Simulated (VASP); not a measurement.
**From VASP inputs to the unnamed code: BaF2 (strained fluorite)**

INCAR

```
NELM = 120
LWAVE = .FALSE.
LELF = .TRUE.
METAGGA = R2SCAN
NBANDS = 19
ENCUT = 520
IBRION = -1
ISMEAR = 0
LREAL = .FALSE.
ALGO = Normal
LASPH = .TRUE.
EDIFF = 1E-7
SIGMA = 0.01
LCHARG = .TRUE.
NSW = 0
PREC = Accurate
ISIF = 2
```

KPOINTS

```
KPOINTS created by Atomic Simulation Environment
0
Gamma
8 8 8
0 0 0
```

KPOINTS_OPT

```
special points
7
Reciprocal
0.0000000000 0.0000000000 0.0000000000 1
0.5000000000 0.0000000000 0.5000000000 1
0.6250000000 0.2500000000 0.6250000000 1
0.3750000000 0.3750000000 0.7500000000 1
0.5000000000 0.5000000000 0.5000000000 1
0.5000000000 0.2500000000 0.7500000000 1
0.0000000000 0.2291670000 -0.2291670000 1
```

POSCAR

```
Ba F
 1.0000000000000000
     0.0412955170000000    3.1384592887000000    3.1384592887000000
     3.1384592887000000    0.0412955170000000    3.1384592887000000
     3.1384592887000000    3.1384592887000000    0.0412955170000000
 Ba  F
   1   2
Cartesian
 -0.0000000000000000 -0.0000000000000000  0.0000000000000000
  1.5718277666837570  1.5718277666837570  1.5718277666837570
  4.7463863277162428  4.7463863277162428  4.7463863277162419
```

VASP ran with the recommended PBE PAW datasets (24 valence electrons in the cell).

Write an unnamed-code input for this cell and level of theory.



```yaml
crystal:
  lattice:
    - [0.041295517, 3.1384592887, 3.1384592887]
    - [3.1384592887, 0.041295517, 3.1384592887]
    - [3.1384592887, 3.1384592887, 0.041295517]
  atoms:
    - { symbol: Ba, position: [0.0, 0.0, 0.0] }
    - { symbol: F, position: [0.2487772246, 0.2487772246, 0.2487772246] }
    - { symbol: F, position: [0.7512227754, 0.7512227754, 0.7512227754] }
kpoints:
  mp_grid: { grid: [8, 8, 8] }
  band_path:
    path:
      - [0.0, 0.0, 0.0]
      - [0.5, 0.0, 0.5]
      - [0.625, 0.25, 0.625]
      - [0.375, 0.375, 0.75]
      - [0.5, 0.5, 0.5]
      - [0.5, 0.25, 0.75]
      - [0.0, 0.229167, -0.229167]
    npoints: 1
hamiltonian:
  xc: r2scan
scf:
  occupations: { method: fixed }
  n_extra_bands: 4
output:
  forces: true
  stress: true
  eigenvalues: true
  write_density: true
  write_potential: true
  elf: true
  volumetric_format: npy
```

Other inputs would serve too.

|  | VASP | unnamed code |
| --- | --- | --- |
| gap between bands v and c | 7.25 eV | 7.32 eV |
| least direct gap | 7.33 eV | 7.42 eV |
| pressure | -0.2 GPa | -1.1 GPa |

Each program uses its own PAW datasets. VASP's cell holds 24 valence electrons and the unnamed code's 24. The unnamed code's stress includes a Pulay correction; VASP's doesn't.

Run time: the r2SCAN single point behind this (3 atoms in its input) took 3.9 min (wall time) on one MPI rank of Intel Xeon Platinum 8488C. Command: `mpirun -np 1 vasp_std`. The host was shared with other jobs, which can slow a run.
